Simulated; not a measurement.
**Structure optimisation: rubidium, omega (AlB2-type)**

These are results of DFT, r2SCAN, plane waves (500 eV) with PAW, scalar-relativistic, not measurements. (PAW data from PBE, frozen cores regenerated.)

k-point mesh 5×5×7, Fermi-Dirac smearing 0.1 eV, no spin polarisation. Cell and atoms relax.

Starting structure:

```
CELL_PARAMETERS angstrom
7.89569 0.00000 0.00000
-3.94784 6.83787 0.00000
0.00000 0.00000 4.84006
ATOMIC_POSITIONS crystal
Rb 0.00000 0.00000 0.00000
Rb 0.33333 0.66667 0.50000
Rb 0.66667 0.33333 0.50000
```

Task: The pressure at the start is 0.3 GPa. By how much does the volume change?

Result: From 87.10 to 95.24 Å³ per atom, 9.3 %. The final cell has a = 8.211 Å, c = 4.893 Å (c/a = 0.596).

Task: How much energy does the relaxation gain?

Result: 7.6 meV per atom.

Path of the relaxation (the plane waves are chosen anew near the end, which can shift the energy a little):

```csv
step,E − E(final) (meV/atom),V (Å³/atom),P (GPa),max force (eV/Å)
0,7.65,87.104,0.28,0.000
1,6.06,87.988,0.24,0.000
2,0.42,94.529,0.02,0.000
3,0.38,95.244,0.00,0.000
4,0.00,95.244,0.00,0.000
```

The r2SCAN relaxation behind this (3 atoms in its input) took 1.7 min on one thread of Intel Xeon Platinum 8259CL (Skylake/Cascade Lake). The command was `dft run input.yaml --threads 1 --pin off --max-ram 3584MiB --backend cpu --events-out ev --progress --plain --runs-dir out`. The host was shared, and the program was a development build.
